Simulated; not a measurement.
These are results of DFT PBE, scalar-relativistic, plane waves, PAW, and for the lanthanide a 4f-in-core norm-conserving potential, in the program, not measurements. Settings: cutoff 690 eV, Γ-centred meshes spaced at most about 0.3 Å⁻¹, and about 0.25 Å⁻¹ or finer for metals (2π included), Gaussian smearing. No spin polarisation in the final relaxations.

Temperature and zero-point effects are left out.

Compare these two cells of TmZn, each relaxed at this level.

A.

Space group P6_3/mmc (No. 194). a = 3.518 Å, b = 3.518 Å, c = 8.826 Å, α = 90.00°, β = 90.00°, γ = 120.00°
```tsv
atom	site	symmetry	x	y	z
Tm	2c	-6m2	0.3333	0.6667	0.2500
Zn	2a	-3m.	0.0000	0.0000	0.0000
```

B.

Space group Fm-3m (No. 225). a = 5.820 Å, b = 5.820 Å, c = 5.820 Å, α = 90.00°, β = 90.00°, γ = 90.00°
```
atom  site  symmetry       x       y       z
  Tm    4a      m-3m  0.0000  0.0000  0.0000
  Zn    4b      m-3m  0.5000  0.0000  0.0000
```

Question: Which would you expect to be lower, and how large is the difference?

Answer: A is lower, by 112 meV/atom. A has space group P6_3/mmc (No. 194), 23.7 Å³/atom and no gap on its mesh; B has the rock salt type, space group Fm-3m (No. 225), 24.6 Å³/atom and no gap. Counting all near atoms (those within 1.25 times the shortest distance at each site; a plus sign parts nearer from farther groups), A has Tm 6+6, Zn 6+6 and B has Tm 6, Zn 6. The denser one is the lower, and pressure would at first widen the difference. Both come from invented guesses. A third cell relaxed alike, in Pm-3m, lies 209 meV/atom below the lower of the two. The part of the Crystallography Open Database at hand lists TmZn in space group No. 221; sharing a group (Pm-3m) doesn't make a cell the listed structure.

Cells relaxed within their symmetry can be saddle points.

The lanthanide is trivalent by construction, without f bands, f moments or other valences.

Cost: 3 of the runs behind this (PBE cell relaxation; inputs of 2 to 4 atoms) took 98 s to 16 min of wall time each, on one thread of Intel Xeon at 2.5 GHz (Skylake/Cascade Lake). Launch command: `dft run input.yaml --threads 1 --pin off --max-ram 2560MiB --backend cpu --events-out ev --progress --plain --runs-dir out`. The hosts were shared with other jobs. The program was a development build.
